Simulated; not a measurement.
The calculation used an electronic-structure code, DFT PBE, scalar-relativistic, plane waves, PAW. Cutoff 420 eV, Γ-centred meshes of about 0.25 Å⁻¹ or finer for metals and 0.3 Å⁻¹ for insulators (2π included), Gaussian smearing. No spin polarisation.

Relaxed structures of Lu2Pd2Pb, with energies over the first row. Coordination counts all near atoms (those within 1.25 times the shortest distance at each site; a plus sign parts nearer from farther groups).

| # | form | sites | V (Å³/atom) | coordination | ΔE (meV/atom) |
| --- | --- | --- | --- | --- | --- |
| 1 | P4/mbm | Lu 4h; Pd 4g; Pb 2a | 21.9 | Lu 6+6, Pd 9, Pb 4+10 | 0 |
| 2 | I4/mmm | Lu 4e; Pd 4e; Pb 2a | 21.8 | Lu 5+4, Pd 10, Pb 10+4 | 85 |

A further structure, relaxed alike:

```
CELL_PARAMETERS angstrom
4.81934 0.00000 0.00000
-2.40967 4.17367 0.00000
0.00000 0.00000 5.91536
ATOMIC_POSITIONS crystal
Lu 0.33333 0.66667 0.31699
Lu 0.66667 0.33333 0.68301
Pd 0.33333 0.66667 0.79777
Pd 0.66667 0.33333 0.20223
Pb 0.00000 0.00000 0.00000
```

Question: Place it among the others.

Answer: It is the highest, 203 meV/atom above row 1, with space group P-3m1 (No. 164) and 23.8 Å³/atom. Counting all near atoms, this cell has Lu 11, Pd 8, Pb 6+6 and row 1 has Lu 6+6, Pd 9, Pb 4+10. Lu has 4 Pd at 2.84–2.86 Å, 1 Pd at 3.07 Å, 3 Pb at 3.36 Å and 3 Lu at 3.53 Å; around Pd lie 4 Lu at 2.84–2.86 Å, 3 Pb at 3.03 Å, 1 Lu at 3.07 Å and 3 Pd at 3.67 Å; around Pb lie 6 Pd at 3.03 Å and 6 Lu at 3.36 Å.

These runs have no spin–orbit coupling, which can matter for Pb. Trial moments fell under 0.15 μB along the way in P4/mbm, I4/mmm and P-3m1; another start might hold them. Cells relaxed within their symmetry can be saddle points. The part of the Crystallography Open Database at hand lists Lu2Pd2Pb in space group No. 127, among them P4/mbm; no cell here was matched to those entries.

Wall time of the runs with 5 to 10 atoms in the input, where recorded: PBE single point (3 runs), 45 s to 1.9 min each; PBE cell relaxation (3 runs), 1.8 to 7.8 min each. They ran on one thread of Arm Neoverse V2. Launch command: `dft run input.yaml --threads 1 --pin off --max-ram 2560MiB --backend cpu --events-out ev --progress --plain --runs-dir out`. The times give a sense of scale, and aren't a controlled comparison. The hosts were shared with other jobs. The program was a development build.
